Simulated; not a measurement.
All numbers below come from DFT PBE, scalar-relativistic, plane waves, PAW. Cutoff 420 eV, Γ-centred meshes of about 0.25 Å⁻¹ or finer for metals and 0.3 Å⁻¹ for insulators (2π included), Gaussian smearing. No spin polarisation.

All energies are static (0 K, no zero-point motion).

Compare these two cells of Nb3B5, each relaxed at this level.

1.

```xyz
8
Lattice="5.0230 0.0000 0.0000 0.0000 5.0230 0.0000 0.0000 0.0000 3.2934" Properties=species:S:1:pos:R:3 pbc="T T T"
Nb    2.5115    0.0000    0.3654
Nb    0.0000    2.5115    0.3654
Nb    2.5115    2.5115    2.0315
B     0.9019    0.9019    2.0063
B     4.1211    4.1211    2.0063
B     4.1211    0.9019    2.0063
B     0.9019    4.1211    2.0063
B     0.0000    0.0000    3.2231
```

2.

```xyz
8
Lattice="3.1213 0.0000 0.0000 -1.5606 2.7031 0.0000 0.0000 0.0000 9.6429" Properties=species:S:1:pos:R:3 pbc="T T T"
Nb    0.0000    0.0000    1.5213
Nb    0.0000    0.0000    8.1216
Nb    0.0000    0.0000    4.8214
B     0.0000    1.8021    0.0000
B     0.0000    1.8021    3.1770
B     1.5606    0.9010    3.1231
B     0.0000    1.8021    6.4659
B     1.5606    0.9010    6.5198
```

Question: Which is lower in energy, and by how much?

Answer: Cell 2 is lower, by 0.40 eV/atom. Cell 1 has space group P4mm (No. 99), 10.4 Å³/atom and no gap on its mesh; cell 2 has space group P-6m2 (No. 187), 10.2 Å³/atom and no gap. Counting B atoms around Nb (those within 1.25 times the shortest such distance or 1.15 times the sum of covalent radii; a slash parts the counts of unlike sites), cell 1 has Nb 4/10 and cell 2 has Nb 9/12. Cell 1 holds B–B units of three or more atoms (shortest 1.76 Å); cell 2 holds B–B nets (shortest 1.80 Å). Both come from trial cells of a structure search, whose lowest cell (P-62m, 10.2 Å³/atom) lies 60 meV/atom below the lower of the two.

Trial moments fell under 0.15 μB along the way in P4mm and P-6m2; another start might hold them. With atoms moved at random, cell 2 came back. Cell 1 had no clear such test and can be a saddle point. Some structure types and database cells were kept out of the candidates from the start, so a known form may be missing.

Wall time of the runs with 8 atoms in the input, where recorded: PBE single point (2 runs), 15 to 24 s each; PBE cell relaxation (3 runs), 50 to 92 s each. They ran on one thread of Intel Xeon Platinum 8175M (Skylake/Cascade Lake). Launch command: `dft run input.yaml --threads 1 --pin off --max-ram 2560MiB --backend cpu --events-out ev --progress --plain --runs-dir out`. The times give a sense of scale, and aren't a controlled comparison. The hosts were shared, and the program was a development build.
